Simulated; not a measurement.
**SnGe (zincblende type): maximally localised Wannier functions**

Where do the localised orbitals of SnGe (zincblende type) sit, how far are they spread, and how do the settings change that? Plan: PBE, anion s p, 6×6×6; PBE, anion s p, 4×4×4; PBE, anion p, 6×6×6; PBE, all s p, disentangled, 6×6×6; PBE, cation s and anion p, disentangled, 6×6×6; r2SCAN, anion s p, 6×6×6; r2SCAN, cation s and anion p, disentangled, 6×6×6; r2SCAN, all s p, disentangled, 6×6×6 (level, trial orbitals, Wannier mesh).

Program: an electronic-structure code. Level of theory: plane waves, PAW. These are calculated values, not measurements.

## 1. Starting point

Symmetry: F-43m, No. 216, cubic system. Conventional cell: a = 6.131 Å, b = 6.131 Å, c = 6.131 Å, α = 90.00°, β = 90.00°, γ = 90.00°. Sn (site symmetry -43m) is surrounded by 4 Ge at 2.65 Å. Around Ge (site symmetry -43m) lie 4 Sn at 2.65 Å.

Structure file:

```
Sn Ge
1.0
     0.00000    3.06559    3.06559
     3.06559    0.00000    3.06559
     3.06559    3.06559    0.00000
Sn Ge
1 1
Direct
  0.00000 0.00000 0.00000
  0.25000 0.25000 0.25000
```

The cell was relaxed beforehand with r2SCAN; those runs aren't shown. No run includes spin-orbit coupling, which matters for Sn.

## 2. PBE, anion s p, 6×6×6

Contents of input.yaml:

```yaml
crystal:
  lattice:
    - [0.0, 3.065589199, 3.065589199]
    - [3.065589199, 0.0, 3.065589199]
    - [3.065589199, 3.065589199, 0.0]
  atoms:
    - { symbol: Sn, position: [0.0, 0.0, 0.0] }
    - { symbol: Ge, position: [0.25, 0.25, 0.25] }
kpoints:
  mp_grid: { grid: [6, 6, 6] }
  band_path:
    path:
      - [[0.0, 0.0, 0.0], [-0.5, -0.5, -2.777815277004e-33], [-0.375, -0.375, 0.25]]
      - [[-0.375, 2.660305674594e-17, 0.375], [0.0, 0.0, 0.0], [5.955539010392e-18, 5.955539010392e-18, 0.5], [-0.5, -0.25, 0.25], [-0.5, -0.5, -2.777815277004e-33]]
    npoints: 10
hamiltonian:
  xc: pbe
scf:
  occupations: { method: fermi_dirac, width: 0.02 }
  n_extra_bands: 6
output:
  forces: false
  stress: false
  eigenvalues: true
  wannier:
    kmesh: [6, 6, 6]
    projections: [{ species: Ge, l: s }, { species: Ge, l: p }]
    minimise: true
    write_hr: true
    conv_tol: 1.0e-08
    max_iter: 3000
```

Command:

```console
$ dft run input.yaml --threads 4 --pin off --max-ram 3686MiB --backend cpu --events-out ev --progress --plain --runs-dir out
```

What it wrote (excerpt; [...] marks lines left out):

```text
Warning: RAYON_NUM_THREADS=4 ignored (pool sized by the plan → 4); use --threads N
scf.n_extra_bands = 6 over 14 filled bands (N_el = 28.0): the run solves 20 bands
[...]
Pseudopotentials: kind: paw
Pseudopotential: Sn, paw, valence charge 14, recommended cutoff 420 eV (normal), Sn.paw
Pseudopotential: Ge, paw, valence charge 14, recommended cutoff 420 eV (normal), Ge.paw
Functional definition: PBE
[...]
Crystal: 2 atoms, lattice volume = 57.620 Å³
Basis set: ecut = 420 eV, 1139 PW (Γ)
Bands: 20, of which v1, the nominal top of the filled ones, is band 14 counted from 1 (13 counted from 0)
Symmetry: 24 space group operations
Space group: F-43m (ITA 216), of the structure as read, at distance tolerance 3.9e-5 Å
k-points: 16 of 216 (time reversal used)
[...]
SCF iter   1: F=—  HF=-10319.087508 eV  |F-HF|=—  |Δ(HF+E_count)|=         —  Δρ=8.83e-4  dr2=5.47e-4  ethr=1.77e-3  ⟨swp⟩=6.1  Hψ=1644  notcnv=0
[...]
SCF iter   6: F=-10319.086671 eV  HF=-10319.086671 eV  |F-HF|=5.48e-8  |Δ(HF+E_count)|=   5.35e-8  Δρ=1.28e-5  dr2=5.82e-8  ethr=3.57e-10  ⟨swp⟩=5.1  Hψ=1303  notcnv=0
[...]
NSCF: frozen V_eff on 62 k-points
NSCF: frozen V_eff on 19 k-points
the Wannier pass solved 19 of the 216 points of its mesh, and has the states at the others by symmetry: states obtained by the crystal's operations at points that were solved too leave a residual of 2.42e-13 eV (read by the count's bands and the next), within 6.67e-6 eV
NSCF: frozen V_eff on 19 k-points
the Wannier pass solved 19 of the 216 points of its mesh, and has the states at the others by symmetry: states obtained by the crystal's operations at points that were solved too leave a residual of 1.85e-13 eV (read by the count's bands and the next), within 6.67e-6 eV
SCF converged after 6 iterations
Free energy (F): -10319.086671 eV
[...]
E sigma→0 (E₀):  -10319.086359 eV
Entropy (-TS):   -0.000625 eV (-0.313 meV/atom)
Fermi energy:    7.917167 eV
[...]
--- Band table (eV; the first three rows and the last of 16) ---
  k-point 0: bands = ["-16.5969", "-16.5969", "-16.5969", "-16.5795", "-16.5795", "-13.6060", "-13.6060", "-13.6060", "-13.5652", "-13.5652", "-3.5139", "7.2037", "7.9754", "7.9754", "7.9754", "10.3459", "10.3459", "10.3459", "13.7087", "16.5604"]
[...]
Wannier search: line search 1 of at most 3000: gauge-dependent spread (as the search counts it) 5.6580488 Å², largest recent change 9.3e-1 Å² and fall left 7.2e-3 Å² against conv_tol 1.0e-8 Å², 0 stops escaped
```

Wall time 2.6 s (4 threads of Arm Neoverse V1, shared host); peak memory 0.41 GiB.

wannier.win names the bands that the functions span: 11, combinations of 12-15 (counted from 1; 14 are filled by count, though the bands overlap). Combinations are drawn from entangled bands, so such a model needn't follow any one band.

The head of wannier.spreads.toml:

```toml
omega_i_ang2 = 9.847041507270035
omega_d_ang2 = 0.00675364459839112
omega_od_ang2 = 0.6599908847368767
omega_total_ang2 = 10.513786036605303
least_projectability = 0.629548415256483
b_vectors_match_mmn = true
n_iter = 24
converged = true
rejected_fitted_steps = 0
```

The functions (centres in Å, on-site energies from the highest level of the last filled band):

| n | x | y | z | spread (Å²) | on-site (eV) | nearest atoms | distance (Å) |
| --- | --- | --- | --- | --- | --- | --- | --- |
| 1 | 0.850 | 2.216 | 2.216 | 2.628 | -5.064 | Ge2 | 1.18 |
| 2 | 2.216 | 0.850 | 2.216 | 2.628 | -5.064 | Ge2 | 1.18 |
| 3 | 0.850 | 0.850 | 0.850 | 2.628 | -5.064 | Ge2 | 1.18 |
| 4 | 2.216 | 2.216 | 0.850 | 2.628 | -5.064 | Ge2 | 1.18 |

## 3. PBE, anion s p, 4×4×4

input.yaml: that of step 2 with these lines changed.

```diff
@@ -25,3 +25,3 @@
   wannier:
-    kmesh: [6, 6, 6]
+    kmesh: [4, 4, 4]
     projections: [{ species: Ge, l: s }, { species: Ge, l: p }]
```

Command:

```console
$ dft run input.yaml --threads 4 --pin off --max-ram 3686MiB --backend cpu --events-out ev --progress --plain --runs-dir out
```

What it wrote (excerpt; [...] marks lines left out):

```text
Warning: RAYON_NUM_THREADS=4 ignored (pool sized by the plan → 4); use --threads N
scf.n_extra_bands = 6 over 14 filled bands (N_el = 28.0): the run solves 20 bands
[...]
Pseudopotentials: kind: paw
Pseudopotential: Sn, paw, valence charge 14, recommended cutoff 420 eV (normal), Sn.paw
Pseudopotential: Ge, paw, valence charge 14, recommended cutoff 420 eV (normal), Ge.paw
Functional definition: PBE
[...]
Crystal: 2 atoms, lattice volume = 57.620 Å³
Basis set: ecut = 420 eV, 1139 PW (Γ)
Bands: 20, of which v1, the nominal top of the filled ones, is band 14 counted from 1 (13 counted from 0)
Symmetry: 24 space group operations
Space group: F-43m (ITA 216), of the structure as read, at distance tolerance 3.9e-5 Å
k-points: 16 of 216 (time reversal used)
[...]
SCF iter   1: F=—  HF=-10319.087508 eV  |F-HF|=—  |Δ(HF+E_count)|=         —  Δρ=8.83e-4  dr2=5.47e-4  ethr=1.77e-3  ⟨swp⟩=6.1  Hψ=1644  notcnv=0
[...]
NSCF: frozen V_eff on 10 k-points
the Wannier pass solved 10 of the 64 points of its mesh, and has the states at the others by symmetry: states obtained by the crystal's operations at points that were solved too leave a residual of 3.29e-13 eV (read by the count's bands and the next), within 6.67e-6 eV
SCF converged after 6 iterations
Free energy (F): -10319.086671 eV
[...]
E sigma→0 (E₀):  -10319.086359 eV
Entropy (-TS):   -0.000625 eV (-0.313 meV/atom)
Fermi energy:    7.917167 eV
[...]
--- Band table (eV; the first three rows and the last of 16) ---
  k-point 0: bands = ["-16.5969", "-16.5969", "-16.5969", "-16.5795", "-16.5795", "-13.6060", "-13.6060", "-13.6060", "-13.5652", "-13.5652", "-3.5139", "7.2037", "7.9754", "7.9754", "7.9754", "10.3459", "10.3459", "10.3459", "13.7087", "16.5604"]
[...]
Wannier search: line search 1 of at most 3000: gauge-dependent spread (as the search counts it) 5.1061187 Å², largest recent change 5.1e-1 Å² and fall left 5.1e-3 Å² against conv_tol 1.0e-8 Å², 0 stops escaped
```

It took 1.9 s on 4 threads of Arm Neoverse V1, shared host; peak memory 0.33 GiB.

wannier.win names the bands that the functions span: 11, combinations of 12-15 (counted from 1; 14 are filled by count, though the bands overlap). Combinations are drawn from entangled bands, so such a model needn't follow any one band.

The head of wannier.spreads.toml:

```toml
omega_i_ang2 = 8.159281927821013
omega_d_ang2 = 0.008628094942319269
omega_od_ang2 = 0.6973216031401073
omega_total_ang2 = 8.865231625903439
least_projectability = 0.6625789340537884
b_vectors_match_mmn = true
n_iter = 20
converged = true
rejected_fitted_steps = 0
```

The functions (centres in Å, on-site energies from the highest level of the last filled band):

| n | x | y | z | spread (Å²) | on-site (eV) | nearest atoms | distance (Å) |
| --- | --- | --- | --- | --- | --- | --- | --- |
| 1 | 0.853 | 2.212 | 2.212 | 2.216 | -5.023 | Ge2 | 1.18 |
| 2 | 2.212 | 2.212 | 0.853 | 2.216 | -5.023 | Ge2 | 1.18 |
| 3 | 0.853 | 0.853 | 0.853 | 2.216 | -5.023 | Ge2 | 1.18 |
| 4 | 2.212 | 0.853 | 2.212 | 2.216 | -5.023 | Ge2 | 1.18 |

## 4. PBE, anion p, 6×6×6

input.yaml: that of step 3 with these lines changed.

```diff
@@ -25,4 +25,4 @@
   wannier:
-    kmesh: [4, 4, 4]
-    projections: [{ species: Ge, l: s }, { species: Ge, l: p }]
+    kmesh: [6, 6, 6]
+    projections: [{ species: Ge, l: p }]
     minimise: true
@@ -31 +31,5 @@
     max_iter: 3000
+  write_density: true
+  write_potential: true
+  elf: true
+  volumetric_format: npy
```

Command:

```console
$ dft run input.yaml --threads 4 --pin off --max-ram 3686MiB --backend cpu --events-out ev --progress --plain --runs-dir out
```

What it wrote (excerpt; [...] marks lines left out):

```text
Warning: RAYON_NUM_THREADS=4 ignored (pool sized by the plan → 4); use --threads N
scf.n_extra_bands = 6 over 14 filled bands (N_el = 28.0): the run solves 20 bands
[...]
Pseudopotentials: kind: paw
Pseudopotential: Sn, paw, valence charge 14, recommended cutoff 420 eV (normal), Sn.paw
Pseudopotential: Ge, paw, valence charge 14, recommended cutoff 420 eV (normal), Ge.paw
Functional definition: PBE
[...]
Crystal: 2 atoms, lattice volume = 57.620 Å³
Basis set: ecut = 420 eV, 1139 PW (Γ)
Bands: 20, of which v1, the nominal top of the filled ones, is band 14 counted from 1 (13 counted from 0)
Symmetry: 24 space group operations
Space group: F-43m (ITA 216), of the structure as read, at distance tolerance 3.9e-5 Å
k-points: 16 of 216 (time reversal used)
[...]
SCF iter   1: F=—  HF=-10319.087508 eV  |F-HF|=—  |Δ(HF+E_count)|=         —  Δρ=8.83e-4  dr2=5.47e-4  ethr=1.77e-3  ⟨swp⟩=6.1  Hψ=1644  notcnv=0
[...]
NSCF: frozen V_eff on 19 k-points
the Wannier pass solved 19 of the 216 points of its mesh, and has the states at the others by symmetry: states obtained by the crystal's operations at points that were solved too leave a residual of 2.42e-13 eV (read by the count's bands and the next), within 6.67e-6 eV
SCF converged after 6 iterations
Free energy (F): -10319.086671 eV
[...]
E sigma→0 (E₀):  -10319.086359 eV
Entropy (-TS):   -0.000625 eV (-0.313 meV/atom)
Fermi energy:    7.917167 eV
[...]
--- Band table (eV; the first three rows and the last of 16) ---
  k-point 0: bands = ["-16.5969", "-16.5969", "-16.5969", "-16.5795", "-16.5795", "-13.6060", "-13.6060", "-13.6060", "-13.5652", "-13.5652", "-3.5139", "7.2037", "7.9754", "7.9754", "7.9754", "10.3459", "10.3459", "10.3459", "13.7087", "16.5604"]
[...]
Wannier search: line search 1 of at most 3000: gauge-dependent spread (as the search counts it) 2.7112363 Å², largest recent change 1.7e-1 Å² and fall left 1.5e-3 Å² against conv_tol 1.0e-8 Å², 0 stops escaped
```

Wall time 2.4 s (4 threads of Arm Neoverse V1, shared host); peak memory 0.41 GiB.

wannier.win names the bands that the functions span: combinations of 12-15 (counted from 1; 14 are filled by count, though the bands overlap). Combinations are drawn from entangled bands, so such a model needn't follow any one band.

The head of wannier.spreads.toml:

```toml
omega_i_ang2 = 13.775907083744151
omega_d_ang2 = 0.23948747432200607
omega_od_ang2 = 1.4322616923119174
omega_total_ang2 = 15.447656250378074
least_projectability = 0.4067636647731498
b_vectors_match_mmn = true
n_iter = 28
converged = true
rejected_fitted_steps = 0
```

The functions (centres in Å, on-site energies from the highest level of the last filled band):

| n | x | y | z | spread (Å²) | on-site (eV) | nearest atoms | distance (Å) |
| --- | --- | --- | --- | --- | --- | --- | --- |
| 1 | 1.059 | 1.285 | 1.285 | 5.149 | -3.408 | Ge2 | 0.59 |
| 2 | 1.780 | 2.006 | 1.285 | 5.149 | -3.408 | Ge2 | 0.59 |
| 3 | 1.780 | 1.285 | 2.006 | 5.149 | -3.408 | Ge2 | 0.59 |

## 5. PBE, all s p, disentangled, 6×6×6

input.yaml: that of step 4 with these lines changed.

```diff
@@ -19,3 +19,3 @@
   occupations: { method: fermi_dirac, width: 0.02 }
-  n_extra_bands: 6
+  n_extra_bands: 8
 output:
@@ -26,3 +26,7 @@
     kmesh: [6, 6, 6]
-    projections: [{ species: Ge, l: p }]
+    projections:
+      - { species: Ge, l: s }
+      - { species: Ge, l: p }
+      - { species: Sn, l: s }
+      - { species: Sn, l: p }
     minimise: true
@@ -31,5 +35,2 @@
     max_iter: 3000
-  write_density: true
-  write_potential: true
-  elf: true
-  volumetric_format: npy
+    disentanglement: { window: [-18.02, 23.98], frozen_window: [-0.02, 9.48] }
```

Command:

```console
$ dft run input.yaml --threads 4 --pin off --max-ram 3686MiB --backend cpu --events-out ev --progress --plain --runs-dir out
```

What it wrote:

```text
Warning: RAYON_NUM_THREADS=4 ignored (pool sized by the plan → 4); use --threads N
scf.n_extra_bands = 8 over 14 filled bands (N_el = 28.0): the run solves 22 bands
Engine: dft, aarch64-unknown-linux-gnu
Pseudopotentials: kind: paw
Pseudopotential: Sn, paw, valence charge 14, recommended cutoff 420 eV (normal), Sn.paw
Pseudopotential: Ge, paw, valence charge 14, recommended cutoff 420 eV (normal), Ge.paw
Functional definition: PBE
  parameter kappa = 0.804
  parameter beta = 0.06672455060314922
  exchange = pbe_x(kappa = kappa, mu = beta*pi^2/3)
  correlation = pbe_c(beta = beta)
Crystal: 2 atoms, lattice volume = 57.620 Å³
Basis set: ecut = 420 eV, 1139 PW (Γ)
Bands: 22, of which v1, the nominal top of the filled ones, is band 14 counted from 1 (13 counted from 0)
Symmetry: 24 space group operations
Space group: F-43m (ITA 216), of the structure as read, at distance tolerance 3.9e-5 Å
k-points: 16 of 216 (time reversal used)
Non-local potential: Sn, projectors of the file, l = 0: 2, l = 1: 2, l = 2: 2, l = 3: 2
Non-local potential: Ge, projectors of the file, l = 0: 2, l = 1: 2, l = 2: 3, l = 3: 1
PAW form: soft (Blöchl's): semilocal exchange-correlation on the pseudo side does not see the compensation charge
PAW one-centre angular grid: Sn, 590 points (default); XC on 64 Gauss nodes
PAW one-centre angular grid: Ge, 590 points (default); XC on 64 Gauss nodes
Initial density: superposition of atomic densities (neutral atoms: chi_scale 0, normalization atom), corrected by the library's trained network
Initial wavefunctions: pseudopotential atomic-orbital guess
Functional: x = pbe(κ = 0.804, μ = 0.2195149727645171), c = pbe(β = 0.06672455060314922)
SCF iter   1: F=—  HF=-10319.087492 eV  |F-HF|=—  |Δ(HF+E_count)|=         —  Δρ=8.95e-4  dr2=5.68e-4  ethr=1.77e-3  ⟨swp⟩=6.0  Hψ=1779  notcnv=0
preconditioner: auto → none  [insulator: Δε(μ)=0.401 eV  Ē_g=24.475 eV  σ=0.020 eV  W_gap=0.55  n_scr=14 (ndim 8)  ℏωp=25.9 eV  f_vac=0.090  D(μ)=0.54/eV (n_scr^D=0)  ε∞_Penn≈2.1]
SCF iter   2: F=—  HF=-10319.086607 eV  |F-HF|=—  |Δ(HF+E_count)|=   8.85e-4  Δρ=6.37e-4  dr2=1.59e-4  ethr=2.03e-6  ⟨swp⟩=2.4  Hψ=799  notcnv=0  defer=48
SCF iter   3: F=—  HF=-10319.086617 eV  |F-HF|=—  |Δ(HF+E_count)|=   9.58e-6  Δρ=2.13e-4  dr2=1.98e-5  ethr=5.67e-7  ⟨swp⟩=2.0  Hψ=530  notcnv=0  defer=48
SCF iter   4: F=—  HF=-10319.086664 eV  |F-HF|=—  |Δ(HF+E_count)|=   4.75e-5  Δρ=7.06e-5  dr2=2.74e-6  ethr=7.06e-8  ⟨swp⟩=2.0  Hψ=364  notcnv=0  defer=48
SCF iter   5: F=—  HF=-10319.086671 eV  |F-HF|=—  |Δ(HF+E_count)|=   6.87e-6  Δρ=2.66e-5  dr2=6.94e-7  ethr=9.79e-9  ⟨swp⟩=2.0  Hψ=444  notcnv=0  defer=48
SCF iter   6: F=-10319.086671 eV  HF=-10319.086671 eV  |F-HF|=6.46e-8  |Δ(HF+E_count)|=   7.43e-8  Δρ=1.39e-5  dr2=6.50e-8  ethr=3.57e-10  ⟨swp⟩=5.1  Hψ=1511  notcnv=0
SCF 1 converged in 6 iterations: F = -10319.086671 eV  dr2 = 6.50e-8
NSCF: frozen V_eff on 62 k-points
NSCF: frozen V_eff on 19 k-points
the Wannier pass solved 19 of the 216 points of its mesh, and has the states at the others by symmetry: states obtained by the crystal's operations at points that were solved too leave a residual of 2.63e-13 eV (read by the count's bands and the next), within 6.67e-6 eV
NSCF: frozen V_eff on 19 k-points
the Wannier pass solved 19 of the 216 points of its mesh, and has the states at the others by symmetry: states obtained by the crystal's operations at points that were solved too leave a residual of 2.77e-13 eV (read by the count's bands and the next), within 6.67e-6 eV
NSCF: frozen V_eff on 19 k-points
the Wannier pass solved 19 of the 216 points of its mesh, and has the states at the others by symmetry: states obtained by the crystal's operations at points that were solved too leave a residual of 3.64e-13 eV (read by the count's bands and the next), within 6.67e-6 eV
SCF converged after 6 iterations
Free energy (F): -10319.086671 eV
Harris-Foulkes:  -10319.086671 eV  (|F-HF|=6.46e-8)
Internal energy: -10319.086046 eV  (E = F + TS)
E sigma→0 (E₀):  -10319.086359 eV
Entropy (-TS):   -0.000625 eV (-0.313 meV/atom)
Fermi energy:    7.917177 eV
--- Per-component energies (eV) ---
  E_band       = -278.581331
  E_kinetic    = 298.455059
  E_local      = -3685.054890  (includes V_loc(G=0)·N_el)
  E_nonlocal   = 386.049890
  E_hartree    = 1776.177140
  E_xc         = -457.314615
  E_vxc        = -159.752925  (∫ρ·V_xc dr)
  E_paw        = -6157.724796  (= ΣΔE_a)
  E_vpaw       = -670.617455  (= ΣTr[D̂ρ^β])
  E_aug_tail   = 0.000302  (compensation charges beyond the density's cutoff)
  E_ewald      = -2479.674135
  E_smearing   = -0.000625  (= −TS)
  E_closure    = 0.000000  (closes the sum)
  Σ components = -10319.086671   (vs F -10319.086671, Δ=0.00e0)
--- Band table (eV; the first three rows and the last of 16) ---
  k-point 0: bands = ["-16.5969", "-16.5969", "-16.5969", "-16.5795", "-16.5795", "-13.6060", "-13.6060", "-13.6060", "-13.5652", "-13.5652", "-3.5139", "7.2038", "7.9754", "7.9754", "7.9754", "10.3459", "10.3459", "10.3459", "13.7087", "16.5604", "16.5604", "17.2776"]
  k-point 1: bands = ["-16.5972", "-16.5972", "-16.5967", "-16.5788", "-16.5788", "-13.6075", "-13.6028", "-13.6028", "-13.5656", "-13.5656", "-3.2257", "4.9238", "7.5244", "7.5244", "8.5209", "10.9343", "10.9343", "11.5008", "14.9225", "15.4876", "15.4876", "16.6782"]
  k-point 2: bands = ["-16.5975", "-16.5975", "-16.5964", "-16.5777", "-16.5777", "-13.6105", "-13.5973", "-13.5973", "-13.5653", "-13.5653", "-2.4366", "2.4549", "6.9493", "6.9493", "8.1072", "11.4333", "11.4333", "13.8440", "14.8982", "15.9620", "15.9620", "18.9439"]
  k-point 15: bands = ["-16.6002", "-16.5980", "-16.5940", "-16.5776", "-16.5749", "-13.6224", "-13.5846", "-13.5831", "-13.5702", "-13.5652", "-0.5439", "0.4019", "4.7477", "4.7928", "10.2374", "10.5429", "13.5643", "13.9127", "17.2629", "18.1245", "19.0709", "19.0913"]
Wannier search: line search 1 of at most 3000: gauge-dependent spread (as the search counts it) 6.5087045 Å², largest recent change 1.7e0 Å² and fall left 3.1e-3 Å² against conv_tol 1.0e-8 Å², 0 stops escaped
```

Wall time 5.8 s (4 threads of Arm Neoverse V1, shared host); peak memory 0.49 GiB.

wannier.win, as written (k points left out):

```
! dft wannier90 interface
! projections by site (counted from 0) and shell: 1 4S, 1 4P, 0 5S, 0 5P
! states of the run's bands (counted from 1): 9-28
num_bands = 20
num_wann  = 8
num_iter  = 2000
conv_tol = 1e-8
conv_window = 5
dis_win_min = -18.02
dis_win_max = 23.98
dis_froz_min = -0.02
dis_froz_max = 9.48
dis_num_iter = 10000
guiding_centres = true
write_hr = true

begin unit_cell_cart
Ang
  0.0  3.065589199  3.065589199
  3.065589199  0.0  3.065589199
  3.065589199  3.065589199  0.0
end unit_cell_cart

begin atoms_frac
Sn  0.0  0.0  0.0
Ge  0.25  0.25  0.25
end atoms_frac

mp_grid = 6 6 6
```

The windows are typed on the program's own energy scale, on which the last band filled by count tops at 7.98 eV (the bands overlap, so it is not filled everywhere).

The head of wannier.spreads.toml:

```toml
omega_i_ang2 = 12.71333706276198
omega_d_ang2 = 0.04871325699925427
omega_od_ang2 = 1.7620550128255121
omega_total_ang2 = 14.524105332586746
least_projectability = 0.8168728121113435
b_vectors_match_mmn = true
n_iter = 25
converged = true
rejected_fitted_steps = 0
dis_converged = true
dis_n_iter = 162
dis_n_moved = 0
dis_level_miss = 0.01906944893726175
```

The functions (centres in Å, on-site energies from the highest level of the last filled band):

| n | x | y | z | spread (Å²) | on-site (eV) | nearest atoms | distance (Å) |
| --- | --- | --- | --- | --- | --- | --- | --- |
| 1 | 1.121 | 1.121 | 1.944 | 1.681 | -0.820 | Ge2 | 0.71 |
| 2 | 1.944 | 1.944 | 1.944 | 1.681 | -0.820 | Ge2 | 0.71 |
| 3 | 1.944 | 1.121 | 1.121 | 1.681 | -0.820 | Ge2 | 0.71 |
| 4 | 1.121 | 1.944 | 1.121 | 1.681 | -0.820 | Ge2 | 0.71 |
| 5 | 0.499 | 0.499 | -0.499 | 1.950 | -0.048 | Sn1 | 0.86 |
| 6 | -0.499 | -0.499 | -0.499 | 1.950 | -0.048 | Sn1 | 0.86 |
| 7 | -0.499 | 0.499 | 0.499 | 1.950 | -0.048 | Sn1 | 0.86 |
| 8 | 0.499 | -0.499 | 0.499 | 1.950 | -0.048 | Sn1 | 0.86 |

[end of part 1 of 2]
